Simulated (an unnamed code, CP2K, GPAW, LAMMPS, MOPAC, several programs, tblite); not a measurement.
What each method gives for CsBr (rocksalt)

Rocksalt CsBr, relaxed with r2SCAN in the unnamed code, was computed with several methods. It is cubic, Fm-3m (No. 225); a = 7.314 Å in the conventional setting, 48.91 Å³ an atom. Cs has 6 Br at 3.66 Å; Br has 6 Cs at 3.66 Å. Simulation only: spin-unpolarised, and no claim that this is the phase found in nature.

```
CELL_PARAMETERS angstrom
0.00000 3.65696 3.65696
3.65696 0.00000 3.65696
3.65696 3.65696 0.00000
ATOMIC_POSITIONS crystal
Cs 0.00000 0.00000 0.00000
Br 0.50000 0.50000 0.50000
```

Gaps and times are for a single point on this cell; volume and bulk modulus come from each method's own relaxation or energy curve at fixed shape. Times are rough, from shared hosts (Arm Neoverse V1), and each method has its own mesh and cell size. GFN1-xTB (tblite): levels, charges or heat of formation failed a check of plausibility, so no values are given. A star marks a curve whose lowest point is an end point. PM6 (MOPAC), PM7 (MOPAC), GFN1-xTB (tblite), GFN2-xTB (tblite) treat a cluster of cells at its zone centre, which samples few k points: where these miss a band edge, the gap comes out too large for that reason alone. Gaps from k meshes are read at a limited set of points (mesh, symmetry points, PBE's band edges), so each method's own least gap may be somewhat smaller. Force fields have no electrons; where one was fitted to this phase, its volume and modulus reflect the fit. xTB and the PM methods were fitted mostly to molecules, and can miss a solid's gap by electronvolts. Minimal bases can be far off for gaps. GLLB-SC's gap includes the derivative discontinuity. d marks a direct gap, i an indirect one (no mark: not told apart), a dash a value that wasn't computed or didn't pass its checks.

| method | kind | gap (eV) | own volume (Å³/atom) | bulk modulus (GPa) | atoms computed | processor time |
| --- | --- | --- | --- | --- | --- | --- |
| ffield.eim (LAMMPS) | force field | – | – | – | 2 | – |
| light PBE (260 eV, its own mesh) | light plane-wave | 4.34 d | – | – | 2 | 0.75 s |
| PBE | semilocal | 4.35 d | 50.46 | 10 | 2 | 2.2 s |
| PM7 (MOPAC) | semi-empirical | 7.41 | – | – | 64 | – |
| PM6 (MOPAC) | semi-empirical | 9.06 | – | – | 64 | – |
| GFN1-xTB (tblite) | tight binding | – | – | – | 64 | – |
| GFN2-xTB (tblite) | tight binding | 6.08 | 46.19 | 8 | 64 | – |
| r2SCAN | semilocal | 4.91 d | 48.91 | 12 | 2 | 5.8 s |
| PBE/SZV (CP2K) | small basis | 3.16 d | 53.68* | – | 2 | – |
| GLLB-SC (GPAW) | model potential | 8.60 | – | – | 2 | – |
| PBE/DZVP (CP2K) | small basis | 4.45 d | 50.91 | 11 | 2 | – |
| PBE/single zeta (GPAW) | small basis | 4.21 d | – | – | 2 | – |

Against r2SCAN (4.91 eV) the nearest gap at the points sampled is that of PBE/DZVP (CP2K) (-0.46 eV) and the farthest that of PM6 (MOPAC) (+4.15 eV). r2SCAN is only a yardstick of convenience: semilocal gaps usually lie below measured ones, which GLLB-SC and hybrids aim to mend.

Volumes against r2SCAN's: PBE +3.2 %, GFN2-xTB (tblite) -5.6 %, PBE/DZVP (CP2K) +4.1 %.

The runs are scalar-relativistic, without spin-orbit coupling.
